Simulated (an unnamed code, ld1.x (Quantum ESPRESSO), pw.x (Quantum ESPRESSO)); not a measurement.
# Au: does the PAW potential hold in the solid?

```
Element                 : Au
Generator               : ld1.x (Quantum ESPRESSO) 7.5
Type                    : PAW
Functional              : PBE
Relativity              : scalar-relativistic
Frozen core             : [Kr] 4d10 4f14
Valence charge          : 19
Reference configuration : 5s2 5p6 5d10 6s1 6p0
Partial waves           : 5s (bound): rcut 1.45, rcutus 1.80 bohr; 6s (bound): rcut 1.45, rcutus 1.80 bohr; 5p (bound): rcut 1.50, rcutus 2.00 bohr; 6p (bound, empty): rcut 1.50, rcutus 2.00 bohr; 5d (bound): rcut 1.60, rcutus 1.90 bohr; 5d channel at 0.8 Ry: rcut 1.60, rcutus 1.90 bohr
Local potential         : all-electron potential smoothed inside 1.40 bohr (lloc = -1)
Core correction         : Bessel-smoothed model core, default radius (core density twice the valence density)
Augmentation charge     : PSQ, inside the norm-conserving radii
```

Atomic tests: ghost test: ghost state, extra bound levels that the all-electron valence spectrum of the same l lacks: d at -79.7 eV (p not tested); a true bound ghost makes a file unfit for plane-wave use (spherical-Bessel basis up to 400 Ry, 20 bohr box); configuration tests: test run stopped at test 4 of 7 (negative rho); lowest eigenvalue of the overlap operator: -0.32 (p channel); it is negative, so in a basis up to 400 Ry S is not positive definite.

Crystal test: bcc Au in pw.x 7.5, no spin, 14³ k-points, Fermi–Dirac smearing 0.01 Ry, cutoffs 70/560 Ry. The lattice is a test structure that the element need not adopt, and mesh and smearing are coarse.

pw.x input:

```
&control
  calculation='scf', prefix='x', pseudo_dir='./', outdir='./tmp', tstress=.true., disk_io='none'
/
&system
  ibrav=0, nat=1, ntyp=1, ecutwfc=70, ecutrho=560, nbnd=18,
  occupations='smearing', smearing='fd', degauss=0.01
/
&electrons
  conv_thr=1e-09, mixing_beta=0.4, electron_maxstep=70
/
ATOMIC_SPECIES
Au 1.0 Au.UPF
CELL_PARAMETERS angstrom
  -1.65114704 1.65114704 1.65114704
  1.65114704 -1.65114704 1.65114704
  1.65114704 1.65114704 -1.65114704
ATOMIC_POSITIONS crystal
Au 0.0000 0.0000 0.0000
K_POINTS automatic
14 14 14 0 0 0
```

```bash
pw.x < Au.scf.in > Au.scf.out
```

Problem. How does the run end?

Solution. Failed (cdiaghg: S matrix not positive definite). The atomic test gives a lowest overlap eigenvalue of -0.32 in the p channel. Note: ghost state, extra bound levels that the all-electron valence spectrum of the same l lacks: d at -79.7 eV (p not tested). A true bound ghost makes a file unfit for plane-wave use. Its overlap operator is not positive definite. Atomic configuration tests: test run stopped at test 4 of 7 (negative rho). The log shows:

```
Message from routine setup:
     using ibrav=0 with symmetry is DISCOURAGED, use correct ibrav instead
     lattice parameter (alat)  =       5.4044  a.u.
     unit-cell volume          =     121.5105 (a.u.)^3
     number of electrons       =        19.00
     number of Kohn-Sham states=           18
     kinetic-energy cutoff     =      70.0000  Ry
     charge density cutoff     =     560.0000  Ry
     scf convergence threshold =      1.0E-09
     Exchange-correlation= SLA  PW   PBX  PBC
     number of k points=   104  Fermi-Dirac smearing, width (Ry)=  0.0100
     iteration #  1     ecut=    70.00 Ry     beta= 0.40
     Error in routine cdiaghg (67):
     S matrix not positive definite
```
